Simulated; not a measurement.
## SnO2: energy above lowest point and pressure against volume per atom

Results calculated with a development build, not measured. Equation of state of a cubic crystal from periodic Kohn-Sham density functional theory without spin; pressure corrected for the finite basis.

Cell of the first row (space group Fm-3m, No. 225):
```
SnO2
1.0
      0.0000     2.5189     2.5189
      2.5189     0.0000     2.5189
      2.5189     2.5189     0.0000
Sn O
1 2
Direct
  0.00000 0.00000 0.00000
  0.25000 0.25000 0.25000
  0.75000 0.75000 0.75000
```

Settings of every row: formula SnO2; structure type fluorite; functional PBE; spin treatment none; k mesh 37x37x37; occupation method fermi-dirac; occupation width 0.061225619 eV; wave cutoff 420 eV; datasets soft-1 PAW; density cutoff ratio 4.

Limits: a cubic model structure, not a phase known at ambient conditions.

| row | volume per atom (Å³) | energy above lowest point (meV/atom) | pressure (GPa) |
| --- | --- | --- | --- |
| 1 | 10.655 | 26.35 | 13.306 |
| 2 | 10.882 | 11.14 | 8.295 |
| 3 | 11.109 | 2.61 | 3.851 |
| 4 | 11.335 | 0 | -0.092 |
| 5 | 11.562 | ? | ? |
| 6 | 11.789 | 9.97 | -6.693 |
| 7 | 12.016 | 21.42 | -9.443 |

Question: what energy above lowest point and pressure should row 5 give?

Worked fit of energy above lowest point. Take u = (V_r/V)^(2/3) − 1 with V_r = 11.222 Å³ an atom, which is twice the finite (Eulerian) strain; such expansions in the strain, on which the Birch-Murnaghan equation of state is built, carry the rest volume and the bulk modulus. The shown rows have u = 0.03517, 0.02072, 0.00677, -0.00666, -0.03233, -0.04455. Least squares give energy above lowest point = 0.616 + 191.74 × u + 15104.4 × u² + 7114 × u³ meV/atom; a parabola predicts inner rows, each left out in turn, worse (root mean square 0.13 against 0.012 meV/atom). The rows lie off it by 0.00, 0.00, 0.00, -0.01, 0.01, 0.00. Its lowest point lies at u = -0.0064, or V = 11.33 Å³ an atom, and the curvature there gives the bulk modulus at fixed shape and fractions, B = (4/9)(1 + u)² E″(u)/V = 186 GPa. The withheld row has u = -0.0197, so the fit gives 0.616 + 191.74 × (-0.0197) + 15104.4 × (-0.0197)² + 7114 × (-0.0197)³ = 2.65 meV/atom.

The calculation gave 2.65 meV/atom. The fit meets it to the printed digit.

Worked fit of pressure. Take u = (V_r/V)^(2/3) − 1 with V_r = 11.222 Å³ an atom, which is twice the finite (Eulerian) strain; such expansions in the strain, on which the Birch-Murnaghan equation of state is built, carry the rest volume and the bulk modulus. The shown rows have u = 0.03517, 0.02072, 0.00677, -0.00666, -0.03233, -0.04455. Least squares give pressure = 1.8219 + 292.777 × u + 932.07 × u² + 794 × u³ GPa; a parabola predicts inner rows, each left out in turn, worse (root mean square 0.015 against 0.0079 GPa). The rows lie off it by 0.000, 0.000, 0.004, -0.005, 0.003, -0.001 (root mean square 0.0029 GPa). The pressure vanishes at u = -0.0064, or V = 11.33 Å³ an atom, and there the bulk modulus at fixed shape and fractions is B = −V dP/dV = (2/3)(1 + u) dP/du = 186 GPa. The withheld row has u = -0.0197, so the fit gives 1.8219 + 292.777 × (-0.0197) + 932.07 × (-0.0197)² + 794 × (-0.0197)³ = -3.590 GPa.

The calculation gave -3.589 GPa. The fit lies 0.001 GPa (0.0044 % of the column's range) below it, one unit of the last digit.
